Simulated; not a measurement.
**O-17 NMR of the central transition in WO3 at a changed volume**

Cell: a COD entry, relaxed with PBE at fixed cell and then changed (volume scaled by 0.94, ions relaxed).

Space group P4/nmm:1 (No. 129); a = 5.4445, c = 3.6685 Å.

```csv
site,Wyckoff,site symmetry,x,y,z
W,2c,4mm,0.5000,0.0000,0.9996
O3,2c,4mm,0.5000,0.0000,0.4998
O5,4d,..2/m,0.2500,0.7500,0.0000
```

One atom of each set is listed.

All values are calculated (DFT, PBE, plane waves and PAW, scalar-relativistic, 420 eV cutoff, Γ-centred 6×6×8 k-points, Fermi–Dirac smearing 0.02 eV), not measured.

O-17 has I = 5/2 and Q = -25.58 mb (Pyykkö 2018); at 14.1 T its Larmor frequency is ν₀ = 81.4 MHz. Only the quadrupole interaction is simulated: positions count from each site's isotropic chemical shift, and J coupling is left out, as are shift anisotropy and dipolar coupling, which fast spinning averages.

**Question.** What does the O-17 spectrum (fast magic-angle spinning) show for each site?

**Answer.** 

```json
{"site": "O3", "first shell": "2 W at 1.83–1.84 Å, angle 180°", "C_Q (MHz)": "-0.590", "η": "0.00", "P_Q (MHz)": "0.590", "δ_QIS (ppm)": "-0.315", "breadth (kHz)": "0.0550"}
{"site": "O5", "first shell": "2 W at 1.92 Å, angle 180°", "C_Q (MHz)": "-2.38", "η": "0.28", "P_Q (MHz)": "2.41", "δ_QIS (ppm)": "-5.24", "breadth (kHz)": "0.977"}
```

δ_QIS = −(ν_Q²/30ν₀²)[I(I+1) − 3/4](1 + η²/3) × 10⁶ ppm with ν_Q = 3|C_Q|/[2I(2I−1)]; it falls as 1/B₀² in ppm, and the breadth as 1/B₀ in kHz.

An axis of threefold or higher order runs through O3, so V_zz lies along it and η is zero. At O5 V_zz points along the line of its two bonds (within 1°).

Without spin–orbit coupling the gradients at and beside W can be off by some per cent, at some sites by more. With a gap of 0.5 eV on this mesh, small gradients can still move by 0.1 × 10²¹ V/m² or more as the k-mesh gets denser. At this changed cell the PBE pressure is 9 GPa. The database positions were far from equilibrium, so the relaxed structure may not be the compound's real one.

Time and hardware: the run behind this (8 atoms in its input) took 25 s of wall time on one thread of Intel Xeon 6975P-C (Granite Rapids), with a peak memory of 0.58 GiB. Command: `dft run input.yaml --threads 1 --pin off --max-ram 3072MiB --backend cpu --events-out ev --progress --plain --runs-dir out`. The host was shared, so the time is rough. The program was a development build.
